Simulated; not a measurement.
**CsH: strain and displacement**

```yaml
crystal:
  lattice:
    - [0.00000, 3.49978, 3.49978]
    - [3.49978, 0.00000, 3.49978]
    - [3.49978, 3.49978, 0.00000]
  atoms:
    - { symbol: Cs, position: [0.00000, 0.00000, 0.00000] }
    - { symbol: H, position: [0.25000, 0.25000, 0.25000] }
```

Atoms are numbered in the order listed.

The structure comes from a relaxation in the same program, started in the zincblende type, and has space group F-43m. Whether it is a known phase or the ground state wasn't checked.

No spin–orbit coupling, which matters for the heavy atoms here.

All numbers below come from an electronic-structure code, DFT, PBE, all-electron PAW with datasets made for the crystal, scalar-relativistic.

Numerical set-up: a Γ-centred 11×11×11 k mesh, Fermi–Dirac smearing of 0.05 eV, cutoff 160 eV (chosen by the program for this cell), no spin polarisation.

The unchanged cell is at 0.00 GPa.

x, y and z are the Cartesian axes of the cell as listed; fractional coordinates follow a strain, and an engineering shear is twice the off-diagonal strain component.

Vzz stands for the principal value of largest size of the field-gradient tensor, whatever its axis.

Spin–orbit coupling is left out, which moves gradients at and beside heavy atoms by some per cent and at worst by a factor of two.

With z strained by -4 % at fixed volume: energy change under 1 meV/atom; stress change (xx, yy, zz, yz, xz, xy) -0.03, -0.03, 0.02, 0.00, 0.00, 0.00 GPa, compression positive; Vzz in 10²¹ V/m²: Cs1 0 → 1.70 (η = 0.00), H2 0 → -0.01 (η = 0.00); gap on the k mesh 2.89 → 2.85 eV.

With equal xy, yz and zx engineering shear strains of +1.5 %: energy change under 1 meV/atom; stress change (xx, yy, zz, yz, xz, xy) 0.00, 0.00, 0.00, -0.08, -0.08, -0.08 GPa, compression positive; change of the force on H2 (-0.014, -0.014, -0.014) eV/Å; Vzz in 10²¹ V/m²: Cs1 0 → 0.21 (η = 0.00), H2 0 → -0.01 (η = 0.00); gap on the k mesh 2.89 → 2.89 eV.

With this change (atom 1 (Cs) moved by (0.0000, 0.0000, 0.0300) Å), what becomes of the energy and stress and forces and field gradients and gap?

Energy change under 1 meV/atom; stress change (xx, yy, zz, yz, xz, xy) 0.00, 0.00, 0.00, 0.00, 0.00, 0.06 GPa, compression positive; change of the force on Cs1 (0.000, 0.000, -0.023) eV/Å; Vzz in 10²¹ V/m²: Cs1 0 → -0.60 (η = 0.96), H2 0 → 0.01 (η = 0.96); gap on the k mesh 2.89 → 2.89 eV.

Timing: 4 timed runs behind this (inputs of 2 atoms) took 8 to 20 s of wall time each, on one thread of Intel Xeon 6975P-C (Granite Rapids) or Intel Xeon Platinum 8259CL (Skylake/Cascade Lake). Launch command: `dft run input.yaml --threads 1 --pin off --max-ram 2048MiB --backend cpu --events-out ev --progress --plain --runs-dir out`. The hosts were shared, so the times are rough. The program was a development build.
